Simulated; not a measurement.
Molecular dynamics on a 1×1×1 supercell (4 atoms) of SrCaTe2 (ordering on rocksalt), relaxed with r2SCAN. Forces come from PBEsol in a plane-wave code: constant energy and volume (NVE), velocities drawn at 200 K, steps of 2 fs. Classical nuclei, no spin polarisation; a few dozen steps show the first response, not equilibrium. The structure comes from a prototype and may be hypothetical.

```yaml
crystal:
  lattice:
    - [2.3129611785, 1.335388759, 7.5589775901]
    - [-2.3129611785, 1.335388759, 7.5589775901]
    - [0.0, -2.670777518, 7.5589775901]
  atoms:
    - { symbol: Ca, position: [1.0, 0.0, 0.0] }
    - { symbol: Sr, position: [0.5, 0.5, 0.5] }
    - { symbol: Te, position: [0.2542541278, 0.2542541278, 0.2542541278] }
    - { symbol: Te, position: [0.7457458722, 0.7457458722, 0.7457458722] }
kpoints:
  mp_grid: { grid: [4, 4, 4] }
hamiltonian:
  xc: pbesol
scf:
  occupations: { method: fermi_dirac, width: 0.02 }
md:
  ensemble: nve
  temperature: 200
  timestep: 2.0
  n_steps: 40
  initial_velocities: maxwell_boltzmann
  seed: 82
```

Run as `dft run input.yaml --threads 4 --pin off --max-ram 3686MiB --backend cpu --events-out ev --progress --plain --runs-dir out`. It took 69 s on 4 threads of Arm Neoverse V2 (shared host); peak host memory 0.55 GiB.

Question: How do temperature and energy develop?

Answer: The temperature starts at 200 K, is lowest at step 33 (20 K, 66 fs) and ends at 33 K. The atoms start on their lattice sites with kinetic energy alone, so much of it first passes into potential energy. The conserved energy stays within 0.01 meV an atom. By the last step the atoms have moved 0.09 Å in the root mean square, the drift of the whole cell taken out, 0.11 Å at most.

| step | t (fs) | T (K) | free energy F from step 0 (meV/atom) | kinetic energy (meV/atom) | largest force (eV/Å) |
| --- | --- | --- | --- | --- | --- |
| 0 | 0 | 200 | 0.0 | 19.4 | 0.00 |
| 1 | 2 | 200 | 0.0 | 19.3 | 0.03 |
| 2 | 4 | 198 | 0.2 | 19.2 | 0.05 |
| 3 | 6 | 196 | 0.4 | 19.0 | 0.08 |
| 4 | 8 | 193 | 0.7 | 18.7 | 0.10 |
| 5 | 10 | 189 | 1.1 | 18.3 | 0.13 |
| 6 | 12 | 184 | 1.5 | 17.8 | 0.15 |
| 7 | 14 | 179 | 2.1 | 17.3 | 0.18 |
| 8 | 16 | 172 | 2.7 | 16.7 | 0.20 |
| 9 | 18 | 166 | 3.3 | 16.1 | 0.22 |
| 10 | 20 | 159 | 4.0 | 15.4 | 0.24 |
| 11 | 22 | 151 | 4.8 | 14.6 | 0.26 |
| 12 | 24 | 143 | 5.5 | 13.8 | 0.28 |
| 13 | 26 | 135 | 6.4 | 13.0 | 0.30 |
| 14 | 28 | 126 | 7.2 | 12.2 | 0.32 |
| 15 | 30 | 117 | 8.0 | 11.4 | 0.33 |
| 16 | 32 | 109 | 8.9 | 10.5 | 0.35 |
| 17 | 34 | 100 | 9.7 | 9.7 | 0.36 |
| 18 | 36 | 92 | 10.5 | 8.9 | 0.37 |
| 19 | 38 | 83 | 11.3 | 8.1 | 0.38 |
| 20 | 40 | 75 | 12.1 | 7.3 | 0.40 |
| 21 | 42 | 68 | 12.8 | 6.6 | 0.41 |
| 22 | 44 | 61 | 13.5 | 5.9 | 0.43 |
| 23 | 46 | 54 | 14.2 | 5.2 | 0.44 |
| 24 | 48 | 48 | 14.8 | 4.6 | 0.45 |
| 25 | 50 | 42 | 15.3 | 4.1 | 0.46 |
| 26 | 52 | 37 | 15.8 | 3.6 | 0.47 |
| 27 | 54 | 33 | 16.2 | 3.2 | 0.48 |
| 28 | 56 | 29 | 16.6 | 2.8 | 0.49 |
| 29 | 58 | 26 | 16.9 | 2.5 | 0.50 |
| 30 | 60 | 24 | 17.1 | 2.3 | 0.51 |
| 31 | 62 | 22 | 17.3 | 2.1 | 0.51 |
| 32 | 64 | 21 | 17.4 | 2.0 | 0.52 |
| 33 | 66 | 20 | 17.4 | 2.0 | 0.52 |
| 34 | 68 | 21 | 17.4 | 2.0 | 0.53 |
| 35 | 70 | 22 | 17.3 | 2.1 | 0.53 |
| 36 | 72 | 23 | 17.2 | 2.2 | 0.53 |
| 37 | 74 | 25 | 17.0 | 2.4 | 0.54 |
| 38 | 76 | 27 | 16.8 | 2.6 | 0.54 |
| 39 | 78 | 30 | 16.5 | 2.9 | 0.54 |
| 40 | 80 | 33 | 16.2 | 3.2 | 0.53 |

Positions (Å) and forces (eV/Å) at step 40:
```
Ca   2.212   1.318   7.522     0.231   0.086   0.134
Sr  -0.012  -0.069  11.315     0.081   0.274   0.084
Te   0.030   0.016   5.703    -0.201  -0.167   0.267
Te   0.010   0.037  17.002    -0.111  -0.193  -0.485
```
